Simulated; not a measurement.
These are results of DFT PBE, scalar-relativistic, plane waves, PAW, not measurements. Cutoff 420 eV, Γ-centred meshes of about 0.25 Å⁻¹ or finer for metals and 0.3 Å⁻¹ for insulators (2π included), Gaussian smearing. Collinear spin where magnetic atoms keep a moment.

These are static total energies at zero pressure.

Two relaxed structures of Zn3CoN3:

A. (ferromagnetic moments up to 1.8 μB) Space group P4/mmm (No. 123), tetragonal, a = 2.983 Å, c = 8.668 Å. Around Zn on a site of symmetry 4/mmm lie 4 N at 2.11 Å and 2 N at 2.53 Å; Zn on a site of symmetry 4mm is surrounded by 5 N at 2.14–2.18 Å; Co has 2 N at 1.80 Å; around N on a site of symmetry 4/mmm lie 6 Zn at 2.11–2.18 Å; N on a site of symmetry 4mm is surrounded by 1 Co at 1.80 Å and 4 Zn at 2.14 Å.

B. (ferromagnetic moments up to 0.7 μB) Space group Pm-3m (No. 221), cubic, a = 4.186 Å. Zn has 4 N at 2.09 Å; around Co lie 6 N at 2.09 Å; around N lie 2 Co at 2.09 Å and 4 Zn at 2.09 Å.

Question: Which is lower in energy, and by how much?

Answer: A is lower, by 51 meV/atom. A has space group P4/mmm (No. 123), 11.0 Å³/atom and no gap on its mesh; B has space group Pm-3m (No. 221), 10.5 Å³/atom and no gap. Counting N atoms around Co and Zn (those within 1.25 times the shortest such distance or 1.15 times the sum of covalent radii; a plus sign parts nearer from farther groups; a slash parts the counts of unlike sites), A has Zn 5/4+2, Co 2 and B has Zn 4, Co 6. The lower one is the more open, so pressure narrows the difference. Even the lower one lies +0.47 eV/atom against the reference forms of the elements (uncorrected), so neither is stable at this level. Both come from trial cells of a structure search.

Another magnetic order may lie lower. Cells relaxed within their symmetry can be saddle points.

Wall time of the runs, where recorded: PBE cell relaxation (2 runs, 7 atoms), 2.8 to 5.2 min each on one thread; PBE phonon run, 5.2 min on 3 threads. They ran on Arm Neoverse V2. Launch command of the longest: `dft run input.yaml --threads 1 --pin off --max-ram 2560MiB --backend cpu --events-out ev --progress --plain --runs-dir out`. This isn't a like-for-like benchmark. The hosts were shared with other jobs. The program was a development build.
